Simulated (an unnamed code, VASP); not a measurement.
**Ni: VASP beside the unnamed code**

INCAR

```
PREC = Accurate ; ENCUT = 600
EDIFF = 1E-6 ; ISMEAR = 0
SIGMA = 0.1 ; LREAL = F
LASPH = T ; NELM = 100
ALGO = Normal ; ISIF = 3
LWAVE = F ; LCHARG = F
GGA = PS ; IBRION = 2
NSW = 100 ; EDIFFG = -0.01
```

Contents of KPOINTS:

```
Automatic mesh
0
Gamma
  15 15 12
```

File POSCAR:

```
Ni
1.0
    3.7930288261      0.0000000000      0.0000000000
   -1.8965144131      3.2848593207      0.0000000000
    0.0000000000      0.0000000000      4.2603870754
Ni
4
Direct
    0.0000000000      0.0000000000      0.2500000000
    0.0000000000      0.0000000000      0.7500000000
    0.3333333333      0.6666666667      0.7500000000
    0.6666666667      0.3333333333      0.2500000000
```

Input for the unnamed code:

```yaml
crystal:
  lattice:
    - [3.7930288261, 0.0, 0.0]
    - [-1.8965144131, 3.2848593207, 0.0]
    - [0.0, 0.0, 4.2603870754]
  atoms:
    - { symbol: Ni, position: [0.0, 0.0, 0.25] }
    - { symbol: Ni, position: [0.0, 0.0, 0.75] }
    - { symbol: Ni, position: [0.3333333333, 0.6666666667, 0.75] }
    - { symbol: Ni, position: [0.6666666667, 0.3333333333, 0.25] }
basis:
  ecutwfc: 420
kpoints:
  mp_grid: { grid: [15, 15, 12] }
hamiltonian:
  xc: pbesol
scf:
  occupations: { method: gaussian, width: 0.1 }
output:
  forces: true
  stress: true
  eigenvalues: true
relax:
  adjacent_minimum: "off"
  f_tol: 0.01
  max_steps: 80
  cell: { stress_tol: 0.05 }
```

Alike in both runs: task relaxation of cell and atoms; functional PBEsol; k mesh 15 × 15 × 12; occupations gaussian, width 0.1 eV; no spin polarisation.

|  | VASP | unnamed code |
| --- | --- | --- |
| version | VASP 6.6.1 | unnamed code |
| potentials or method | VASP PAW PBE potentials, release 64 (Ni) | scalar-relativistic, plane waves, PAW |
| plane-wave cutoff (eV) | 600 | 420 |
| valence electrons in the cell | 40 | 72 |

VASP gave:

| Item | Value |
| --- | --- |
| gap on the k mesh at the Fermi level, each at its own relaxed structure (eV) | none |
| relaxed volume (Å³/atom) | 13.25 |
| relaxed cell length with the largest relative difference (Å) | 4.250 |

What did the unnamed code give for the same quantities?

gap on the k mesh at the Fermi level, each at its own relaxed structure (eV): none; relaxed volume (Å³/atom): 13.28; relaxed cell length with the largest relative difference (Å): 4.255.

A gap of «none» marks a metal or a gap that the smearing closes. The two sets of potentials don't hold the same shells in valence.

Caveats: the PAW data sets were made with another functional, which shifts forces and pressure a little (VASP); the run has no spin polarisation. Spin polarisation is off, so any magnetic state and its effect on volume and gap are missing.
